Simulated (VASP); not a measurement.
# Sc (an interface model): relaxation of cell and atoms with LDA

The system is Sc (an interface model).

```xyz
8
Lattice="3.2220 0.0000 0.0000 -1.6110 2.7903 0.0000 0.0000 0.0000 20.0608" Properties=species:S:1:pos:R:3 pbc="T T T"
Sc    0.0000    0.0000    0.0000
Sc    0.0000    1.8602    2.5076
Sc    0.0000    0.0000    5.0152
Sc    0.0000    1.8602    7.5228
Sc    1.6110    0.9301   10.0304
Sc    0.0000    1.8602   12.5380
Sc    1.6110    0.9301   15.0456
Sc    0.0000    1.8602   17.5532
```

The cell was built by a generator and needn't be a form met in nature.

```
Program                : VASP 6.6.1
Task                   : relaxation of cell and atoms
Functional             : LDA
Potentials or basis    : VASP PAW LDA potentials, release 64 (Sc_sv)
Cutoff                 : 520 eV
k mesh                 : 17 × 17 × 4
Occupations            : methfessel-paxton, width 0.1 eV
Spin                   : no spin polarisation
Dipole correction      : no
Further INCAR settings : ALGO = Normal; EDIFF = 1e-07; IBRION = 2; EDIFFG = -0.01; NSW = 90; ISIF = 3
```

```yaml
Relaxed_volume: 22.58 Å³/atom
Relaxed_cell: a = 3.222 Å, b = 3.222 Å, c = 20.090 Å, α = 90.00°, β = 90.00°, γ = 120.00°
Space_group_after_relaxing_to_0.05_Å: P6_3/mmc (No. 194)
Energy_gained_by_relaxing: 0.4 meV/atom
Ionic_steps: 4
Pressure_after_relaxing: -0.3 GPa
Band_gap_on_the_k_mesh: none (metal or under the smearing width)
```

Forces in eV/Å, atoms in the order of the input:
```
Sc   0.000  0.000  0.003
Sc   0.000  0.000  0.000
Sc   0.000  0.000 -0.003
Sc   0.000  0.000  0.000
Sc   0.000  0.000  0.003
Sc   0.000  0.000  0.000
Sc   0.000  0.000 -0.003
Sc   0.000  0.000  0.000
```

Stress tensor (GPa, compression positive):
```
-0.47  0.00  0.00
 0.00 -0.47  0.00
 0.00  0.00 -0.01
```

Step by step:
| step | energy change (eV) | largest force (eV/Å) | pressure (GPa) | volume (Å³) |
| --- | --- | --- | --- | --- |
| 1 | 0.0000 | 0.0819 | -0.24 | 180.35 |
| 2 | -0.0012 | 0.0623 | -0.29 | 180.51 |
| 3 | -0.0025 | 0.0141 | -0.42 | 180.92 |
| 4 | -0.0028 | 0.0026 | -0.31 | 180.61 |

Final structure:
```xyz
8
Lattice="3.2220 0.0000 0.0000 -1.6110 2.7903 0.0000 0.0000 0.0000 20.0899" Properties=species:S:1:pos:R:3 pbc="T T T"
Sc    0.0000    0.0000    0.0163
Sc    0.0000    1.8602    2.5112
Sc    0.0000    0.0000    5.0062
Sc    0.0000    1.8602    7.5337
Sc    1.6110    0.9301   10.0612
Sc    0.0000    1.8602   12.5562
Sc    1.6110    0.9301   15.0512
Sc    0.0000    1.8602   17.5787
```

Levels at points of the mesh, in eV from the Fermi level:
```
           k point  band 41  band 42  band 43  band 44  band 45  band 46  band 47  band 48
(0.00, 0.00, 0.00)     0.62     0.73     0.86     0.99     1.00     1.44     1.44     1.47
(0.00, 0.00, 0.50)     0.70     0.70     0.83     0.83     1.30     1.30     1.48     1.48
```

It took 23 min on 2 MPI ranks on Intel(R) Xeon(R) Platinum 8259CL CPU @ 2.50GHz (Skylake/Cascade Lake), on a shared host, peak memory 0.67 GiB a rank.
